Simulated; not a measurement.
Computed with DFT PBE, scalar-relativistic, plane waves, PAW. All cells share a 420 eV cutoff and Γ-centred k meshes spaced at most about 0.3 Å⁻¹ (about 0.25 or finer for metals, 2π included). Spin is collinear in cells that carry moments; the others ran without spin or lost their moments.

Temperature and zero-point effects are left out.

Compare these two cells of Ti₃H, each relaxed at this level.

1. (parallel moments up to 0.5 μB)

```
CELL_PARAMETERS angstrom
0.00000 3.08421 3.08421
3.08421 0.00000 3.08421
3.08421 3.08421 0.00000
ATOMIC_POSITIONS crystal
Ti 0.25000 0.25000 0.25000
Ti 0.75000 0.75000 0.75000
Ti 0.50000 0.50000 0.50000
H 0.00000 0.00000 0.00000
```

2. (no moments)

```
CELL_PARAMETERS angstrom
3.86005 0.00000 0.00000
0.00000 3.86005 0.00000
0.00000 0.00000 3.86005
ATOMIC_POSITIONS crystal
Ti 0.00000 0.50000 0.50000
Ti 0.50000 0.50000 0.00000
Ti 0.50000 0.00000 0.50000
H 0.00000 0.00000 0.00000
```

Question: Which is lower in energy, and by how much?

Answer: Cell 2 is lower, by 140 meV/atom. Cell 1 has the BiF3 (D0_3) type, space group Fm-3m (No. 225), 14.7 Å³/atom and no gap on its mesh; cell 2 has the Cu3Au (L1_2) type, space group Pm-3m (No. 221), 14.4 Å³/atom and no gap. Counting Ti atoms around H (those within 1.25 times the shortest such distance or 1.15 times the sum of covalent radii, 1.27 where that leaves under three; a plus sign parts nearer from farther groups), cell 1 has H 8+6 and cell 2 has H 12. Their magnetic states differ too. Even the lower one lies +0.64 eV/atom against the reference forms of the elements (uncorrected), so neither is stable at this level. In cell 1, Ti on a site of symmetry -43m is surrounded by 4 H at 2.67 Å, 4 Ti at 2.67 Å and 6 Ti at 3.08 Å; Ti on a site of symmetry m-3m is surrounded by 8 Ti at 2.67 Å and 6 H at 3.08 Å; H is surrounded by 8 Ti at 2.67 Å and 6 Ti at 3.08 Å. In cell 2, Ti has 4 H at 2.73 Å and 8 Ti at 2.73 Å; H has 12 Ti at 2.73 Å. Both come from invented guesses. The lowest form computed isn't among them: it has space group P-6m2 (No. 187), 13.4 Å³/atom and lies 0.72 eV/atom below the best shown.

With hydrogen, zero-point motion can shift such differences by 10 meV/atom or more. The magnetic state reached may not be the lowest. Cells relaxed within their symmetry can be saddle points. Some structure types and database cells were kept out of the candidates from the start, so a known form may be missing.
